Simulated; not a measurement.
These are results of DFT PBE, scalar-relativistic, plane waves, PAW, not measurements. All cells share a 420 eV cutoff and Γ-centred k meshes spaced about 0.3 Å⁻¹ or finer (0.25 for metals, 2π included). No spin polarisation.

This relaxed Al6O cell comes from a structure search over trial cells.

```
Al O
1.0
     2.88639    0.00000    0.00000
    -1.44320    2.49969    0.00000
     0.00000    0.00000   14.48804
Al O
6 1
Direct
  0.33333 0.66667 0.06946
  0.00000 0.00000 0.86179
  0.66667 0.33333 0.69921
  0.00000 0.00000 0.38155
  0.33333 0.66667 0.54079
  0.66667 0.33333 0.22409
  0.00000 0.00000 0.00410
```

**Question.** Is it a true minimum?

**Answer.** As far as tested, yes. The phonons on a 3×3×1 q mesh of the computed 7-atom cell show no imaginary mode. (Phonon run: 12×12×2 k mesh, Gaussian smearing of 0.10 eV.) After random moves of the atoms it relaxes back. The optical modes at Γ run from 70 to 484 cm⁻¹, and the highest mode on the mesh lies at 519 cm⁻¹. Al on its first site has 3 O at 1.92 Å and 9 Al at 2.79–2.89 Å; Al on its second site is surrounded by 1 O at 2.06 Å and 9 Al at 2.89 Å; around Al on its third site lie 12 Al at 2.84–2.89 Å; O is surrounded by 3 Al at 1.92 Å and 1 Al at 2.06 Å; 3 more sites not described.

Phonons of metals hang on the k mesh and the smearing.

Wall times, where recorded: PBE cell relaxation (7 atoms), 29 s on one thread; PBE phonon run, 2.8 min on 3 threads. They ran on Intel Xeon 6975P-C (Granite Rapids). Launch command of the longer: `dft run input.yaml --threads 3 --pin off --max-ram 7680MiB --backend cpu --events-out ev --progress --plain --runs-dir out`. Each time covers all that its run computed. The hosts were shared with other jobs. The program was a development build.
